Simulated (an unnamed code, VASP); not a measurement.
## One calculation of GaN, two programs

```
Ga N
1.0
     3.23849    0.00000    0.00000
    -1.61925    2.80461    0.00000
     0.00000    0.00000   21.56000
Ga N
1 1
Cartesian
  0.0000 1.8697 14.1054
  0.0000 0.0000 14.1137
```

Alike in both runs: task single point; functional PBEsol; k mesh 12 × 12 × 1; occupations gaussian, width 0.04 eV; no spin polarisation.

|  | VASP | unnamed code |
| --- | --- | --- |
| version | VASP 6.6.1 | unnamed code |
| potentials or method | VASP PAW PBE potentials, release 64 (Ga_d, N) | scalar-relativistic, plane waves, PAW |
| plane-wave cutoff (eV) | 520 | 420 |
| valence electrons in the cell | 18 | 18 |

```tsv
	VASP	unnamed code	unnamed code less VASP
gap on the k mesh at the Fermi level (eV)	2.02	2.01	-0.006
least direct gap on the mesh (eV)	2.40	2.39	-0.013
rms of the force components (eV/Å)	0.019	0.019	-0.0002
```

Atom by atom the forces differ by 0.000 eV/Å (rms over components). The functional is the same, so the differences come from potentials, cutoffs and numerics. The unnamed code warned: «pseudo_functional_mismatch».

Caveats: the PAW data sets were made with another functional, which shifts forces and pressure a little (VASP). Expect the measured gap to be larger: semilocal functionals such as PBEsol lack the derivative discontinuity.

Cost of the runs:

- unnamed code: 3.1 s of wall time on 2 threads of an Intel Xeon Platinum 8375C (Ice Lake), started by `dft run input.yaml --threads 2 --pin off --max-ram 5120MiB --backend cpu --events-out ev --progress --plain --runs-dir out`.

Each run was timed once on a shared host, so it is rough. A time includes anything else that the run computed. The unnamed code was a development build. These times show the scale of the cost.
